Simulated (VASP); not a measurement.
# W3C4 in VASP: single point with PBE

Aim: the single point of W3C4 with PBE.

Everything below comes from runs of VASP 6.6.1. Logs are shortened: lines on timing, memory, paths and dates and some standing lists are left out, and cuts for length are marked.

## Step 1: The structure

The cell holds a slab with vacuum, 7 atoms: a = 2.920 Å, b = 2.920 Å, c = 29.333 Å, α = 90.00°, β = 90.00°, γ = 120.00°.

The cell was built by a generator and needn't be a form met in nature.

## Step 2: Single point, PBE

INCAR

```
SYSTEM = W3C4
PREC = Accurate ; ENCUT = 520
EDIFF = 1E-6 ; ISMEAR = 1
SIGMA = 0.1 ; LREAL = .False.
LASPH = .True. ; NELM = 100
ALGO = Fast ; ISIF = 2
LWAVE = .False. ; LCHARG = .False.
LDIPOL = .True. ; IDIPOL = 3
DIPOL = 0.5 0.5 0.341 ; GGA = PE
NBANDS = 38
```

KPOINTS

```
regular mesh
0
Gamma
  15 15 1
  0 0 0
```

POSCAR

```
W3C4
1.0
    1.4602435473      2.5292160153      0.0000000000
   -2.9204870946      0.0000000000      0.0000000000
    0.0000000000      0.0000000000     29.3328597884
C W
4 3
Direct
    0.6666666667      0.3333333333      0.2045487567
    0.6666666667      0.3333333333      0.2935517191
    0.6666666667      0.3333333333      0.3884533677
    0.6666666667      0.3333333333      0.4803453939
    0.0000000000      0.0000000000      0.2418923462
    0.0000000000      0.0000000000      0.3410300747
    0.0000000000      0.0000000000      0.4393195672
```

Potentials or basis: VASP PAW PBE potentials, release 64 (C, W_sv).

Run with:

```
cat potpaw_PBE.64/C/POTCAR potpaw_PBE.64/W_sv/POTCAR > POTCAR
mpirun -np 1 vasp_std > vasp.out
```

OUTCAR:

```text
SYSTEM = W3C4
   PREC = Accurate
   ENCUT = 520
   EDIFF = 1E-6
   ISMEAR = 1
   LREAL = .False.
   LASPH = .True.
   NELM = 100
   ISIF = 2
   GGA = PE

 ion  position               nearest neighbor table
   1  0.667  0.333  0.205-   5 2.01   5 2.01   5 2.01
   2  0.667  0.333  0.294-   6 2.19   6 2.19   6 2.19   5 2.27   5 2.27   5 2.27
   3  0.667  0.333  0.388-   6 2.19   6 2.19   6 2.19   7 2.25   7 2.25   7 2.25
   4  0.667  0.333  0.480-   7 2.07   7 2.07   7 2.07
   5  0.000  0.000  0.242-   1 2.01   1 2.01   1 2.01   2 2.27   2 2.27   2 2.27   6 2.91
   6  0.000  0.000  0.341-   3 2.19   3 2.19   3 2.19   2 2.19   2 2.19   2 2.19   7 2.88   5 2.91

   7  0.000  0.000  0.439-   4 2.07   4 2.07   4 2.07   3 2.25   3 2.25   3 2.25   6 2.88

  LATTYP: Found a hexagonal cell.
 ALAT       =     2.9204870946
 C/A-ratio  =    10.0438244850

  Lattice vectors:

 A1 = (   1.4602435473,   2.5292160153,   0.0000000000)
 A2 = (  -2.9204870946,   0.0000000000,   0.0000000000)
 A3 = (   0.0000000000,   0.0000000000,  29.3328597884)

Analysis of symmetry for initial positions (statically):
=====================================================================
 Subroutine PRICEL returns:
 Original cell was already a primitive cell.

 Routine SETGRP: Setting up the symmetry group for a
 hexagonal supercell.

 Subroutine GETGRP returns: Found  6 space group operations
 (whereof  6 operations were pure point group operations)
 out of a pool of 24 trial point group operations.

The static configuration has the point symmetry C_3v.

Analysis of symmetry for dynamics (positions and initial velocities):
=====================================================================
 Subroutine PRICEL returns:
 Original cell was already a primitive cell.

 Routine SETGRP: Setting up the symmetry group for a
 hexagonal supercell.

 Subroutine GETGRP returns: Found  6 space group operations
 (whereof  6 operations were pure point group operations)
 out of a pool of 24 trial point group operations.

The dynamic configuration has the point symmetry C_3v.

 Subroutine INISYM returns: Found  6 space group operations
 (whereof  6 operations are pure point group operations),
 and found     1 'primitive' translations

----------------------------------------------------------------------------------------

                                     Primitive cell

[... 112 lines left out ...]
   NUPDOWN=      -1.0000    fix difference up-down
   EMIN   =  10.00;   EMAX   =-10.00  energy-range for DOS
   EFERMI =   0.00;   METHOD = LEGACY
   ISMEAR =     1;   SIGMA  =   0.10  broadening in eV -4-tet -1-fermi 0-gaus
   EFERMI_NEDOS =   21; number of points for ismear=-14 and -15
   IALGO  =     68    algorithm
   IMIX   =      4    mixing-type and parameters
     AMIX     =   0.40;   BMIX     =  1.00
     AMIX_MAG =   1.60;   BMIX_MAG =  1.00
  volume/ion in A,a.u.               =      30.95       208.88
  Fermi-wavevector in a.u.,A,eV,Ry     =   1.055081  1.993813 15.145937  1.113195
  Thomas-Fermi vector in A             =   2.190265
   LORBIT       =      0    0 simple, 1 ext, 2 COOP (PROOUT), +10 PAW based schemes
   GGA     = PE    functional components
   LHFCALC =     F    Hartree Fock is set to
   AEXX    =    0.0000 exact exchange contribution
   IVDW    =     0    specifies the selected vdW correction
   LEPSILON=     F    determine dielectric tensor
   LRPA    =     F    only Hartree local field effects (RPA)
 non-spin polarized calculation
 RMM-DIIS sequential band-by-band and
 Methfessel and Paxton  Order N= 1 SIGMA  =   0.10
  energy-cutoff  :      520.00
  volume of cell :      216.67
 maximum number of plane-waves:      5977
 NGX is ok and might be reduce to    24
   NGX = 11   NGY = 11   NGZ =109

 dipolmoment           0.000000      0.000000      0.000543 electrons x Angstroem

 number of electron      58.0000004 magnetization

 dipolmoment           0.000000      0.000000     -0.001344 electrons x Angstroem

 Free energy of the ion-electron system (eV)
  ---------------------------------------------------
  ext. energy  EPLUGINS =         0.00000000
  ---------------------------------------------------
  free energy    TOTEN  =       -71.11369782 eV

  energy without entropy =      -71.11142005  energy(sigma->0) =      -71.11293856

 E-fermi :  -0.9288     XC(G=0):  -4.9709

 val. band max:       -0.9296691697   @ k =   0.4667   0.0667   0.0000
 cond. band min:      -0.9238304892   @ k =   0.3333   0.2667   0.0000
 fundamental gap:      0.0058386805
 Fermi energy:        -0.9287836208

 k-point     1 :       0.0000    0.0000    0.0000
  band No.  band energies     occupation
      1     -74.7454      2.00000
      2     -74.7288      2.00000
      3     -74.7171      2.00000
      4     -39.2776      2.00000
      5     -39.0278      2.00000
      6     -38.8356      2.00000
[... 973 lines left out ...]
     37       4.8628      0.00000
     38       4.9143      0.00000

 [... further k-points ...]

------------------------ aborting loop because EDIFF is reached ----------------------------------------

 vacuum level on the upper side and lower side of the slab       (xc-potential included)        -0.177        -0.143

  FORCE on cell =-STRESS in cart. coord.  units (eV):
  Direction    XX          YY          ZZ          XY          YZ          ZX
  --------------------------------------------------------------------------------------
  -------------------------------------------------------------------------------------
  Total        6.4299939      6.4299939     -1.5491122      0.0000000     -0.0000000      0.0000000
  in kB       47.5472630     47.5472630    -11.4550725      0.0000000     -0.0000000      0.0000000
  external PRESSURE =      27.8798179 kB  Pullay stress =       0.0000000 kB

 VOLUME and BASIS-vectors are now :
 -----------------------------------------------------------------------------
  energy-cutoff  :      520.00
  volume of cell :      216.67
      direct lattice vectors                 reciprocal lattice vectors
     1.460243547  2.529216015  0.000000000     0.000000000  0.395379435  0.000000000
    -2.920487095  0.000000000  0.000000000    -0.342408635  0.197689718  0.000000000
     0.000000000  0.000000000 29.332859788     0.000000000  0.000000000  0.034091459

 POSITION                                       TOTAL-FORCE (eV/Angst)
 -----------------------------------------------------------------------------------
      0.00000      1.68614      6.00000         0.000000      0.000000     -0.059713
      0.00000      1.68614      8.61071         0.000000      0.000000      0.001047
      0.00000      1.68614     11.39445         0.000000      0.000000     -0.061599
      0.00000      1.68614     14.08990        -0.000000      0.000000     -2.062218
      0.00000      0.00000      7.09539         0.000000      0.000000      0.011995
      0.00000      0.00000     10.00339        -0.000000     -0.000000     -0.190166
      0.00000      0.00000     12.88650        -0.000000      0.000000      2.360653
 -----------------------------------------------------------------------------------
    total drift:                               -0.000000     -0.000000      0.000149

  FREE ENERGIE OF THE ION-ELECTRON SYSTEM (eV)
  ---------------------------------------------------
  free  energy   TOTEN  =       -71.1136978187 eV

  energy  without entropy=      -71.1114200493  energy(sigma->0) =      -71.11293856

 vacuum level on the upper side and lower side of the slab         5.171         5.202
```

stdout:

```text
POSCAR found type information on POSCAR C W
 POSCAR found :  2 types and       7 ions
 scaLAPACK will be used
 LDA part: xc-table for (Slater+PW92), standard interpolation
 POSCAR, INCAR and KPOINTS ok, starting setup
 FFT: planning ... GRIDC
 FFT: planning ... GRID_SOFT
 FFT: planning ... GRID
 WAVECAR not read
 entering main loop
```

Run time: 9.9 min. Hardware: 1 thread of Intel Xeon Platinum 8375C at 2.90GHz (Ice Lake), shared host; peak memory 0.45 GiB.

What came out:

| Property | Result |
| --- | --- |
| Free energy | -71.1137 eV |
| Largest force | 2.361 eV/Å |
| Band gap on the k mesh | none (metal or under the smearing width) |

Forces in eV/Å, atoms in the order of the input:
```
C    0.000  0.000 -0.060
C    0.000  0.000  0.001
C    0.000  0.000 -0.062
C    0.000  0.000 -2.062
W    0.000  0.000  0.012
W    0.000  0.000 -0.190
W    0.000  0.000  2.361
```

Levels at points of the mesh, in eV from the Fermi level:
```tsv
k point	band 26	band 27	band 28	band 29	band 30	band 31	band 32	band 33
(0.00, 0.00, 0.00)	-1.48	-1.48	0.07	0.63	0.63	1.15	2.09	2.09
```

Spin-orbit coupling is left out, which matters for the levels of W.
